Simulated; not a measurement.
## Molecular dynamics of ThSi2

Level of theory: DFT, PBE, scalar-relativistic, no spin polarisation; plane waves to 420 eV with PAW datasets, Γ-centred 4×4×4 mesh, 0.05 eV Gaussian smearing; PAW files: the program's generated set soft_2.

The compound is reported in the structure type of the start.

A 1×1×2 supercell of the relaxed crystal (12 atoms) starts from its ideal positions with Maxwell–Boltzmann velocities for 900 K; NVT with a Nosé–Hoover thermostat, time step 2.0 fs.

```yaml
crystal:
  lattice:
    - [-2.0679805731, 2.0679805731, 7.2113299348]
    - [2.0679805731, -2.0679805731, 7.2113299348]
    - [4.1359611462, 4.1359611462, -14.4226598696]
  atoms:
    - { symbol: Th, position: [0.0, 0.0, 0.0] }
    - { symbol: Th, position: [0.75, 0.25, 0.25] }
    - { symbol: Si, position: [0.4166599719, 0.4166599719, 0.0] }
    - { symbol: Si, position: [0.1666599719, 0.6666599719, 0.25] }
    - { symbol: Si, position: [0.3333400281, 0.8333400281, 0.25] }
    - { symbol: Si, position: [0.5833400281, 0.5833400281, 0.0] }
    - { symbol: Th, position: [0.0, 0.0, 0.5] }
    - { symbol: Th, position: [0.75, 0.25, 0.75] }
    - { symbol: Si, position: [0.4166599719, 0.4166599719, 0.5] }
    - { symbol: Si, position: [0.1666599719, 0.6666599719, 0.75] }
    - { symbol: Si, position: [0.3333400281, 0.8333400281, 0.75] }
    - { symbol: Si, position: [0.5833400281, 0.5833400281, 0.5] }
basis:
  ecutwfc: 420
  ecutrho_ratio: 4
kpoints:
  mp_grid: { grid: [4, 4, 4] }
hamiltonian:
  xc: pbe
scf:
  occupations: { method: gaussian, width: 0.05 }
output:
  forces: true
  stress: true
  eigenvalues: true
md:
  timestep: 2.0
  n_steps: 20
  ensemble: nvt_nose_hoover
  temperature: 900
  initial_velocities: maxwell_boltzmann
  seed: 472696
```

Launched as:
```sh
dft run input.yaml --threads 8 --pin off --max-ram 12288MiB --backend cpu --events-out ev --progress --plain --runs-dir out
```

How do temperature, potential energy and pressure develop over the first steps?

Kinetic energy flows into the lattice: the temperature goes from 900 K to a minimum of 311 K at 32 fs and stands at 346 K after 40 fs, with the potential energy 68 meV/atom over the start. Starting from the bottom of their wells, the modes swing together and trade kinetic for potential energy, and the thermostat adds or takes energy besides: kinetic plus potential energy has changed by 2 meV/atom at the last step. The run is far too short for thermal averages. The temperature counts 3N − 3 degrees of freedom, and the pressure holds the kinetic part.

```tsv
t (fs)	T (K)	E_pot − E_pot(0) (meV/atom)	P (GPa)	rms shift (Å)	drift of the conserved energy (meV/atom)
0.0	900	0.0	0.57	0.000	0.00
2.0	895	0.6	0.59	0.015	0.00
4.0	879	2.5	0.62	0.031	0.00
6.0	852	5.7	0.69	0.046	0.01
8.0	814	10.2	0.78	0.061	0.01
10.0	767	15.8	0.89	0.075	0.03
12.0	714	22.2	1.02	0.088	0.05
14.0	656	29.1	1.16	0.101	0.07
16.0	596	36.3	1.31	0.114	0.09
18.0	537	43.4	1.44	0.125	0.11
20.0	481	50.0	1.57	0.135	0.12
22.0	432	56.0	1.69	0.145	0.14
24.0	390	61.1	1.78	0.153	0.15
26.0	356	65.1	1.86	0.161	0.15
28.0	332	68.1	1.91	0.167	0.15
30.0	317	70.0	1.95	0.173	0.14
32.0	311	70.9	1.96	0.177	0.13
34.0	312	70.9	1.96	0.181	0.13
36.0	319	70.2	1.94	0.184	0.11
38.0	331	69.1	1.92	0.187	0.10
40.0	346	67.5	1.89	0.188	0.09
```

At t = 24.0 fs the atoms stand as follows. Give the forces (eV/Å).
```xyz
12
Lattice="-2.068 2.068 7.211 2.068 -2.068 7.211 4.136 4.136 -14.423" Properties=species:S:1:pos:R:3 pbc="T T T"
Th   -0.061   -0.014   -0.020
Th    0.064    2.082    3.590
Si    0.196   -0.173    6.005
Si    2.093    0.055    2.420
Si    2.101   -0.048    4.783
Si    0.035   -0.057    8.525
Th    2.021    2.041   -7.210
Th    2.079    4.160   -3.589
Si    2.016    1.920   -1.296
Si    4.101    2.105   -4.734
Si    4.350    2.215   -2.366
Si    1.917    2.274    1.227
```

```
atom     Fx     Fy     Fz
 Th1   0.61  -0.57   0.63
 Th2  -0.09  -0.09   0.23
 Si3  -1.38   0.86   0.59
 Si4  -0.06  -0.04  -0.61
 Si5   0.15   0.42  -0.56
 Si6  -0.26   0.77  -0.70
 Th7   0.01   0.34  -0.21
 Th8  -0.14  -0.22  -0.31
 Si9   0.95   0.66   0.63
Si10   0.25  -0.02   0.49
Si11  -0.89  -0.64   0.35
Si12   0.84  -1.47  -0.54
```

It took about 17 core-minutes on a shared host.

No spin–orbit coupling, a notable omission for heavy elements. The k-mesh is coarse, so small energy differences aren't converged.
